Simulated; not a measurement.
A crystal relaxed with r2SCAN has space group Pmm2 (No. 25) and a = 4.365 Å, b = 8.723 Å, c = 6.160 Å.

| atom | site | x | y | z |
| --- | --- | --- | --- | --- |
| Al | 2g | 0.0000 | 0.7491 | 0.0001 |
| Xx | 2h | 0.5000 | 0.7491 | 0.2504 |
| Al | 1c | 0.5000 | 0.0000 | 0.5006 |
| Xx | 1a | 0.0000 | 0.0000 | 0.7510 |
| Ga | 1d | 0.5000 | 0.5000 | 0.4997 |
| Xx | 1b | 0.0000 | 0.5000 | 0.7478 |

r2SCAN gives an indirect gap of 1.07 eV, from Γ to Z; the least direct gap is 1.31 eV at Γ. The PBE gap is indirect, 0.76 eV (Γ to Z), below the direct gap of 0.93 eV at Γ. Meshes: r2SCAN 6×4×4, PBE 6×4×4.

Problem. Which element is Xx?
A. Sb
B. As
C. P
D. Nb

Solution. A. Xx is Sb: Al3GaSb4 as one 8-atom ordering (Pmm2) on the zincblende lattice. Al has 4 Sb at 2.67 Å; Sb has 1 Ga at 2.66 Å and 3 Al at 2.67–2.68 Å; Al has 4 Sb at 2.67–2.68 Å; Sb has 4 Al at 2.67 Å; Ga has 4 Sb at 2.66 Å; Sb has 2 Ga at 2.66 Å and 2 Al at 2.67 Å.

Note: simulated data, non-magnetic, for a generated structure that need not be the stable one.

No spin-orbit coupling is included; it can move band edges with weight on the heavy atoms by tenths of an eV.

Wall-clock times with 8 atoms in the input: r2SCAN single point, 31 s; PBE band structure, 38 s; PBE relaxation, 56 s; r2SCAN relaxation, 2.3 min. They ran on 2 threads of AMD EPYC 7R13 (Zen 3). The times give a sense of scale, and aren't a controlled comparison. The hosts were shared with other jobs. The program was a development build.
